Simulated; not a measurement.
Computed with an electronic-structure code, DFT PBE, scalar-relativistic, plane waves, PAW. Settings: cutoff 420 eV, Γ-centred meshes spaced at most about 0.3 Å⁻¹ (2π included), Gaussian smearing. No spin polarisation.

Temperature and zero-point effects are left out.

Two relaxed structures of InGaN2:

A.

```
In Ga N
1.0
     3.37700    0.00000    0.00000
     0.00000    3.37700    0.00000
     0.00000    0.00000    4.83900
In Ga N
1 1 2
Direct
  0.00000 0.00000 0.00000
  0.50000 0.50000 0.50000
  0.50000 0.00000 0.27940
  0.00000 0.50000 0.72060
```

B.

```
In Ga N
1.0
    -2.40899    2.40899    4.73854
     2.40899   -2.40899    4.73854
     2.40899    2.40899   -4.73854
In Ga N
2 2 4
Direct
  0.50000 0.50000 0.00000
  0.25000 0.75000 0.50000
  0.00000 0.00000 0.00000
  0.75000 0.25000 0.50000
  0.87500 0.33943 0.96443
  0.37500 0.91057 0.03557
  0.66057 0.62500 0.53557
  0.08943 0.12500 0.46443
```

Question: Which form is favoured at zero pressure, and by what margin per atom?

Answer: B is lower, by 25 meV/atom. A has In and Ga ordered on zinc blende sites, space group P-4m2 (No. 115), 13.8 Å³/atom and a gap of 0.19 eV on its mesh; B has the chalcopyrite type, space group I-42d (No. 122), 13.7 Å³/atom and a gap of 0.32 eV. Counting N atoms around Ga and In (those within 1.25 times the shortest such distance or 1.15 times the sum of covalent radii), A and B both have In 4, Ga 4. Origin: A, invented; B, invented, then shaken at random and relaxed again. Shaken at random and relaxed again, A came back.

Kohn–Sham gaps at this level usually fall short of measured ones. Cells without such a test can be saddle points.
